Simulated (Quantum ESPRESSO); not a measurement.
# B (Pm-3m) in Quantum ESPRESSO: settings compared

Aim: see how the results for B move with the level of theory and the settings. Levels: PBE, HSE06. Tasks: single point.

Everything below comes from runs of Quantum ESPRESSO 7.5. Logs are shortened: lines on timing, memory, paths and dates and some standing lists are left out, and cuts for length are marked.

## Step 1: The crystal as given

It takes space group Pm-3m (No. 221, cubic). The conventional cell has a = 1.885 Å, b = 1.885 Å, c = 1.885 Å, α = 90.00°, β = 90.00°, γ = 90.00°. Around B (site symmetry m-3m) lie 6 B at 1.89 Å.

The cell was built by a generator and needn't be a form met in nature.

## Step 2: Single point, PBE

Contents of pw.in:

```
&CONTROL
  calculation = 'scf'
  prefix = 'pwscf'
  outdir = './tmp'
  pseudo_dir = './pseudo'
  tprnfor = .true.
  tstress = .true.
  disk_io = 'nowf'
/
&SYSTEM
  ibrav = 0
  nat = 1
  ntyp = 1
  ecutwfc = 70
  nbnd = 6
  occupations = 'smearing'
  smearing = 'fd'
  degauss = 0.00367493
/
&ELECTRONS
  conv_thr = 2d-10
  electron_maxstep = 120
  mixing_beta = 0.5
/
ATOMIC_SPECIES
B     10.8100 B_ONCV_PBE-1.2.upf
CELL_PARAMETERS angstrom
   1.8852400000    0.0000000000    0.0000000000
   0.0000000000    1.8852400000    0.0000000000
   0.0000000000    0.0000000000    1.8852400000
ATOMIC_POSITIONS crystal
B      0.5000000000    0.5000000000    0.5000000000
K_POINTS automatic
11 11 11 0 0 0
```

Potentials or basis: SG15 PBE 1.2.

Launch:

```
OMP_NUM_THREADS=1 mpirun -n 2 pw.x -nk 2 -in pw.in > pw.out
```

pw.out:

```text
This program is part of the open-source Quantum ESPRESSO suite
     for quantum simulation of materials; please cite
[... 6 lines left out ...]
     using ibrav=0 with symmetry is DISCOURAGED, use correct ibrav instead

     K-points division:     npool     =       2
     Subspace diagonalization in iterative solution of the eigenvalue problem:
     a serial algorithm will be used

     G-vector sticks info
     --------------------
     sticks:   dense  smooth     PW     G-vecs:    dense   smooth      PW
     Sum         293     293     97                 3695     3695     739

     Using Slab Decomposition

     bravais-lattice index     =            0
     lattice parameter (alat)  =       3.5626  a.u.
     unit-cell volume          =      45.2165 (a.u.)^3
     number of atoms/cell      =            1
     number of atomic types    =            1
     number of electrons       =         3.00
     number of Kohn-Sham states=            6
     kinetic-energy cutoff     =      70.0000  Ry
     charge density cutoff     =     280.0000  Ry
     scf convergence threshold =      2.0E-10
     mixing beta               =       0.5000
     number of iterations used =            8  plain     mixing
     Exchange-correlation= PBE
                           (   1   4   3   4   0   0   0)

     celldm(1)=   3.562587  celldm(2)=   0.000000  celldm(3)=   0.000000
     celldm(4)=   0.000000  celldm(5)=   0.000000  celldm(6)=   0.000000

     crystal axes: (cart. coord. in units of alat)
               a(1) = (   1.000000   0.000000   0.000000 )
               a(2) = (   0.000000   1.000000   0.000000 )
               a(3) = (   0.000000   0.000000   1.000000 )

     reciprocal axes: (cart. coord. in units 2 pi/alat)
               b(1) = (  1.000000  0.000000  0.000000 )
               b(2) = (  0.000000  1.000000  0.000000 )
               b(3) = (  0.000000  0.000000  1.000000 )

     PseudoPot. # 1 for B  read from file:
     B_ONCV_PBE-1.2.upf
     Pseudo is Norm-conserving, Zval =  3.0
     Generated using ONCVPSP code by D. R. Hamann
     Using radial grid of  602 points,  4 beta functions with:
                l(1) =   0
                l(2) =   0
                l(3) =   1
                l(4) =   1

     atomic species   valence    mass     pseudopotential
     B                 3.00    10.81000     B ( 1.00)

     48 Sym. Ops., with inversion, found

   Cartesian axes

     site n.     atom                  positions (alat units)
         1        B      tau(   1) = (   0.5000000   0.5000000   0.5000000  )

     number of k points=    56  Fermi-Dirac smearing, width (Ry)=  0.0037
                       cart. coord. in units 2pi/alat
        k(    1) = (   0.0000000   0.0000000   0.0000000), wk =   0.0015026
        k(    2) = (   0.0000000   0.0000000   0.0909091), wk =   0.0090158
        k(    3) = (   0.0000000   0.0000000   0.1818182), wk =   0.0090158
        k(    4) = (   0.0000000   0.0000000   0.2727273), wk =   0.0090158
        k(    5) = (   0.0000000   0.0000000   0.3636364), wk =   0.0090158
        k(    6) = (   0.0000000   0.0000000   0.4545455), wk =   0.0090158
[... 48 lines left out ...]
        k(   55) = (   0.3636364   0.4545455   0.4545455), wk =   0.0360631
        k(   56) = (   0.4545455   0.4545455   0.4545455), wk =   0.0120210

     Dense  grid:     3695 G-vectors     FFT dimensions: (  20,  20,  20)

     Initial potential from superposition of free atoms

     starting charge       2.9829, renormalised to       3.0000
     Starting wfcs are random

     Self-consistent Calculation

     iteration #  1     ecut=    70.00 Ry     beta= 0.50
     Davidson diagonalization with overlap
     ethr =  1.00E-02,  avg # of iterations =  6.7

     Threshold (ethr) on eigenvalues was too large:
     Diagonalizing with lowered threshold

     Davidson diagonalization with overlap
     ethr =  8.02E-05,  avg # of iterations =  2.9

     total energy              =      -5.58935609 Ry
     estimated scf accuracy    <       0.00246646 Ry

     iteration #  2     ecut=    70.00 Ry     beta= 0.50
     Davidson diagonalization with overlap
     ethr =  8.22E-05,  avg # of iterations =  1.0

     total energy              =      -5.58933362 Ry
     estimated scf accuracy    <       0.00053394 Ry

     iteration #  3     ecut=    70.00 Ry     beta= 0.50
     Davidson diagonalization with overlap
     ethr =  1.78E-05,  avg # of iterations =  1.3

     total energy              =      -5.58935067 Ry
     estimated scf accuracy    <       0.00000207 Ry

     iteration #  4     ecut=    70.00 Ry     beta= 0.50
     Davidson diagonalization with overlap
     ethr =  6.89E-08,  avg # of iterations =  2.4

     total energy              =      -5.58935126 Ry
     estimated scf accuracy    <       0.00000009 Ry

     iteration #  5     ecut=    70.00 Ry     beta= 0.50
     Davidson diagonalization with overlap
     ethr =  2.99E-09,  avg # of iterations =  1.1

     total energy              =      -5.58935127 Ry
     estimated scf accuracy    <          2.6E-09 Ry

     iteration #  6     ecut=    70.00 Ry     beta= 0.50
     Davidson diagonalization with overlap
     ethr =  8.73E-11,  avg # of iterations =  2.0

     total energy              =      -5.58935127 Ry
     estimated scf accuracy    <       0.00000001 Ry

     iteration #  7     ecut=    70.00 Ry     beta= 0.50
     Davidson diagonalization with overlap
     ethr =  8.73E-11,  avg # of iterations =  1.1

     End of self-consistent calculation

          k = 0.0000 0.0000 0.0000 (   461 PWs)   bands (ev):

    -5.3462  23.9187  23.9187  23.9187  34.8145  34.8145

          k = 0.0000 0.0000 0.0909 (   453 PWs)   bands (ev):

    -5.0657  21.4382  24.1516  24.1516  35.1444  37.5826

          k = 0.0000 0.0000 0.1818 (   449 PWs)   bands (ev):

    -4.2258  17.0019  24.8189  24.8189  36.1256  41.5882

          k = 0.0000 0.0000 0.2727 (   446 PWs)   bands (ev):

    -2.8326  12.5540  25.8101  25.8101  37.7229  41.4366

          k = 0.0000 0.0000 0.3636 (   442 PWs)   bands (ev):

    -0.9056   8.5114  26.8867  26.8867  39.8154  40.7804

          k = 0.0000 0.0000 0.4545 (   454 PWs)   bands (ev):

     1.4222   5.1104  27.6374  27.6374  40.3742  41.8575

          k = 0.0000 0.0909 0.0909 (   455 PWs)   bands (ev):

    -4.7851  20.8830  22.6106  24.3833  36.7464  38.9488

          k = 0.0000 0.0909 0.1818 (   449 PWs)   bands (ev):

    -3.9451  17.0590  22.8404  25.0465  38.0706  41.7066

          k = 0.0000 0.0909 0.2727 (   446 PWs)   bands (ev):

    -2.5520  12.7218  23.8975  26.0306  39.5868  40.3719

          k = 0.0000 0.0909 0.3636 (   447 PWs)   bands (ev):

    -0.6250   8.7235  25.1516  27.0976  38.6953  41.5085

          k = 0.0000 0.0909 0.4545 (   454 PWs)   bands (ev):

     1.7117   5.3315  26.0967  27.8400  37.4717  43.5380

          k = 0.0000 0.1818 0.1818 (   451 PWs)   bands (ev):

    -3.1054  16.2974  20.2310  25.6971  39.7122  41.2292

          k = 0.0000 0.1818 0.2727 (   444 PWs)   bands (ev):

    -1.7139  13.0482  20.4243  26.6592  37.1324  42.6237

          k = 0.0000 0.1818 0.3636 (   445 PWs)   bands (ev):

     0.2102   9.3093  21.7143  27.6967  34.1647  44.2081

          k = 0.0000 0.1818 0.4545 (   449 PWs)   bands (ev):

     2.5646   5.9820  22.9110  28.4139  32.0813  45.7090

          k = 0.0000 0.2727 0.2727 (   447 PWs)   bands (ev):

    -0.3293  12.5133  18.1002  27.5833  33.1427  44.6523

          k = 0.0000 0.2727 0.3636 (   446 PWs)   bands (ev):

     1.5779  10.0121  18.3907  28.5707  29.4532  46.1250

          k = 0.0000 0.2727 0.4545 (   446 PWs)   bands (ev):

     3.9258   7.0007  19.5685  26.8757  29.2459  47.1753

          k = 0.0000 0.3636 0.3636 (   442 PWs)   bands (ev):

     3.4327   9.9148  16.5126  25.3589  29.4935  47.6909

          k = 0.0000 0.3636 0.4545 (   447 PWs)   bands (ev):

     5.6691   8.1484  16.7496  22.4998  30.1160  48.8417

          k = 0.0000 0.4545 0.4545 (   448 PWs)   bands (ev):

     7.4921   8.6003  15.1863  19.6001  30.6972  50.2201

          k = 0.0909 0.0909 0.0909 (   455 PWs)   bands (ev):

    -4.5045  21.1406  21.1406  23.9283  39.2306  39.2306

          k = 0.0909 0.0909 0.1818 (   449 PWs)   bands (ev):

    -3.6645  17.1752  21.8852  24.4205  40.0435  41.4244

          k = 0.0909 0.0909 0.2727 (   442 PWs)   bands (ev):

    -2.2716  12.9021  23.0143  25.4345  39.7395  41.2339

          k = 0.0909 0.0909 0.3636 (   446 PWs)   bands (ev):

    -0.3446   8.9401  24.2850  26.6473  37.8725  42.1124

          k = 0.0909 0.0909 0.4545 (   451 PWs)   bands (ev):

     2.0004   5.5557  25.2119  27.5916  36.5424  41.4598

          k = 0.0909 0.1818 0.1818 (   446 PWs)   bands (ev):

    -2.8248  16.5710  19.6827  24.7434  39.9029  42.6993

          k = 0.0909 0.1818 0.2727 (   444 PWs)   bands (ev):

    -1.4338  13.2744  20.0880  25.7112  37.2514  43.3004

          k = 0.0909 0.1818 0.3636 (   448 PWs)   bands (ev):

     0.4897   9.5404  21.3996  26.9152  34.3686  42.1406

          k = 0.0909 0.1818 0.4545 (   452 PWs)   bands (ev):

     2.8505   6.2154  22.5239  27.9297  32.2575  40.7128

          k = 0.0909 0.2727 0.2727 (   447 PWs)   bands (ev):

    -0.0500  12.7939  17.8963  26.5845  33.5422  43.8447

          k = 0.0909 0.2727 0.3636 (   448 PWs)   bands (ev):

     1.8559  10.2712  18.2588  27.5155  30.1036  43.0551

          k = 0.0909 0.2727 0.4545 (   446 PWs)   bands (ev):

     4.2073   7.2493  19.3978  27.0595  28.8771  41.9061

          k = 0.0909 0.3636 0.3636 (   445 PWs)   bands (ev):

     3.7087  10.1987  16.4358  25.4622  29.1306  43.9920

          k = 0.0909 0.3636 0.4545 (   442 PWs)   bands (ev):

     5.9459   8.4181  16.6703  22.7917  29.7346  43.7034

          k = 0.0909 0.4545 0.4545 (   447 PWs)   bands (ev):

     7.7703   8.8856  15.1189  19.9298  30.3820  45.2592

          k = 0.1818 0.1818 0.1818 (   440 PWs)   bands (ev):

    -1.9860  17.3670  17.3670  24.0770  38.9977  45.3746

          k = 0.1818 0.1818 0.2727 (   447 PWs)   bands (ev):

    -0.5975  13.8290  18.5918  24.7022  36.7772  41.9856

          k = 0.1818 0.1818 0.3636 (   443 PWs)   bands (ev):

     1.3212  10.1875  20.0089  25.9956  34.0742  38.3391

          k = 0.1818 0.1818 0.4545 (   447 PWs)   bands (ev):

     3.6924   6.9018  21.0840  27.4355  31.8466  36.0502

          k = 0.1818 0.2727 0.2727 (   445 PWs)   bands (ev):

     0.7826  13.6122  16.9697  24.9987  34.2642  40.6934

          k = 0.1818 0.2727 0.3636 (   449 PWs)   bands (ev):

     2.6817  11.0118  17.6743  26.0169  31.0656  38.0893

          k = 0.1818 0.2727 0.4545 (   446 PWs)   bands (ev):

     5.0354   7.9784  18.7654  27.1681  28.6705  36.0103

          k = 0.1818 0.3636 0.3636 (   448 PWs)   bands (ev):

     4.5255  11.0277  16.1111  25.5211  28.7198  38.8858

          k = 0.1818 0.3636 0.4545 (   446 PWs)   bands (ev):

     6.7583   9.2062  16.3976  23.6493  28.8925  37.7169

          k = 0.1818 0.4545 0.4545 (   445 PWs)   bands (ev):

     8.5830   9.7192  14.9243  20.9165  29.6286  39.3292

          k = 0.2727 0.2727 0.2727 (   447 PWs)   bands (ev):

     2.1524  14.8795  14.8795  24.5058  34.0321  38.4413

          k = 0.2727 0.2727 0.3636 (   447 PWs)   bands (ev):

     4.0292  12.0460  16.3634  25.2328  31.6199  34.3641

          k = 0.2727 0.2727 0.4545 (   447 PWs)   bands (ev):

     6.3537   9.1189  17.5101  26.7873  28.9682  31.9042

          k = 0.2727 0.3636 0.3636 (   450 PWs)   bands (ev):

     5.8474  12.3153  15.2994  25.2310  29.3433  34.4532

          k = 0.2727 0.3636 0.4545 (   447 PWs)   bands (ev):

     8.0436  10.4308  15.8562  24.9284  28.2194  32.5583

          k = 0.2727 0.4545 0.4545 (   447 PWs)   bands (ev):

     9.8504  11.0153  14.6295  22.5373  28.7992  34.1715

          k = 0.3636 0.3636 0.3636 (   453 PWs)   bands (ev):

     7.6037  13.8316  13.8316  25.2000  30.2116  31.6518

          k = 0.3636 0.3636 0.4545 (   450 PWs)   bands (ev):

     9.6695  11.8475  15.0139  25.7446  28.3426  29.1305

          k = 0.3636 0.4545 0.4545 (   450 PWs)   bands (ev):

    11.3824  12.5452  14.2598  24.6782  28.1393  30.1895

          k = 0.4545 0.4545 0.4545 (   450 PWs)   bands (ev):

    12.8055  13.7427  13.7427  26.4983  27.7419  27.7419

     the Fermi energy is    10.2619 ev

!    total energy              =      -5.58935127 Ry
     estimated scf accuracy    <          2.4E-12 Ry
     smearing contrib. (-TS)   =      -0.00036039 Ry
     internal energy E=F+TS    =      -5.58899088 Ry

     The total energy is F=E-TS. E is the sum of the following terms:
     one-electron contribution =       3.64944183 Ry
     hartree contribution      =       0.07466679 Ry
     xc contribution           =      -2.14536568 Ry
     ewald contribution        =      -7.16773382 Ry

     convergence has been achieved in   7 iterations

     Forces acting on atoms (cartesian axes, Ry/au):

     atom    1 type  1   force =     0.00000000    0.00000000    0.00000000

     Total force =     0.000000     Total SCF correction =     0.000000

     Computing stress (Cartesian axis) and pressure

          total   stress  (Ry/bohr**3)                   (kbar)     P=       -3.75
  -0.00002547   0.00000000   0.00000000           -3.75        0.00        0.00
   0.00000000  -0.00002547   0.00000000            0.00       -3.75        0.00
   0.00000000   0.00000000  -0.00002547            0.00        0.00       -3.75

=------------------------------------------------------------------------------=
   JOB DONE.
=------------------------------------------------------------------------------=
```

Run time: 0.99 s. Hardware: 2 MPI ranks of Arm Neoverse V2, shared host; peak memory 0.1 GiB.

What came out:

```
Free energy            : -76.0470 eV
Pressure               : -0.4 GPa
Band gap on the k mesh : none (metal or under the smearing width)
```

Caveat: the k mesh is coarse.

(Part 1 of 2 ends here.)
